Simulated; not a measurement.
Relaxing Be2Mo

Method: DFT PBE, scalar-relativistic, plane waves, PAW. Cutoff 420 eV, Γ-centred k mesh, Gaussian smearing, no spin polarisation in the final step.

The start puts Be2Mo on the sites of a reported NbAs2 cell (C2, No. 5), with Mo in place of Nb, Be in place of As, at a guessed volume.

```
CELL_PARAMETERS angstrom
3.84492 -1.38983 0.00000
3.84492 1.38983 0.00000
-3.14943 0.00000 5.57568
ATOMIC_POSITIONS crystal
Be 0.07290 0.20690 0.02570
Be 0.79310 0.92710 0.97430
Be 0.60680 0.58280 0.39280
Be 0.41720 0.39320 0.60720
Mo 0.84440 0.84440 0.30440
Mo 0.15560 0.15560 0.69560
```

Cell and atoms relax at zero pressure; the relaxation can't lower the symmetry of the start. After a coarse first stage the cell is made exact in the group found at 0.06 Å.

Energies over the elements count from the elements' standard structures at the same level, with no empirical corrections.

(1) What does it relax into?

(2) What are its volume, energy, density and gap?

Answers

(1) It ends in Imma (No. 74). Conventional cell: a = 3.380 Å, b = 5.736 Å, c = 6.429 Å. Be is coordinated by 4 Be at 2.06–2.21 Å and 5 Mo at 2.49–2.51 Å; around Mo lie 10 Be at 2.49–2.51 Å and 2 Be at 2.85 Å (next Mo at 2.89 Å).

```cif
data_structure
_symmetry_space_group_name_H-M 'Imma'
_symmetry_Int_Tables_number 74
_cell_length_a 3.3796
_cell_length_b 5.7363
_cell_length_c 6.4293
_cell_angle_alpha 90.000
_cell_angle_beta 90.000
_cell_angle_gamma 90.000
_cell_volume 124.64
loop_
_atom_site_label
_atom_site_type_symbol
_atom_site_symmetry_multiplicity
_atom_site_Wyckoff_symbol
_atom_site_fract_x
_atom_site_fract_y
_atom_site_fract_z
_atom_site_occupancy
Be1 Be 8 h 0.50000 0.05759 0.15871 1
Mo1 Mo 4 e 0.50000 0.25000 0.56806 1
```

(2) The volume per atom is 10.39 Å³ and the density is 6.07 g/cm³. The energy over the elements is -0.21 eV/atom. The gap on the 12×12×12 mesh is 0 eV (a metal).

The final run used a 12×12×12 mesh on its 6-atom cell and 0.10 eV smearing. The k mesh leaves about 4 meV/atom of noise in metals. A structure relaxed within its symmetry needn't be a true minimum. The steps took of the order of 6 core-minutes in all.